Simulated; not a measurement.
# A sheet of SnO2 under strain

A free-standing layer, 3 atoms in a cell of 3.215 × 3.215 Å at 120° (1T type), 2.03 Å between its outer nuclei, built from a prototype, its stability not tested in these runs. The program: PBE+D3(BJ), PAW, 420 eV, 12×12×1 mesh. It is strained by x per cent equally along both axes, atoms relaxed; y is the tensile stress along x per length. The small cell can't ripple, as a free sheet would under compression.

```
x (%) y (N/m)
 -4.0    -7.82
 -2.0        ?
  0.0     0.00
  2.0     3.04
  4.0     5.57
  7.0     8.56
```

Task: Fit y = c1 x + c2 x² to the other rows, give the stiffness, and predict the missing row.

Result: Least squares on the rows shown. y = 1.680 x − 0.06631 x². The stiffness C11 + C12 is 100 c1 = 168 N/m, and the parabola would peak at x = 13 %, far outside the rows, so that is no strength. At x = -2.0 the fit asked for gives -3.63 N/m. The run gave -3.60 N/m, so the fit is 0.03 N/m too low, within the rms miss on the fitted rows (0.06 N/m).

Wall times with 3 atoms in the input, where recorded: PBE+D3(BJ) cell relaxation, 19 s; PBE+D3(BJ) relaxation (5 runs), 24 to 39 s each. They ran on one thread of Arm Neoverse V1. This isn't a like-for-like benchmark. The hosts were shared, so the times are rough. The program was a development build.
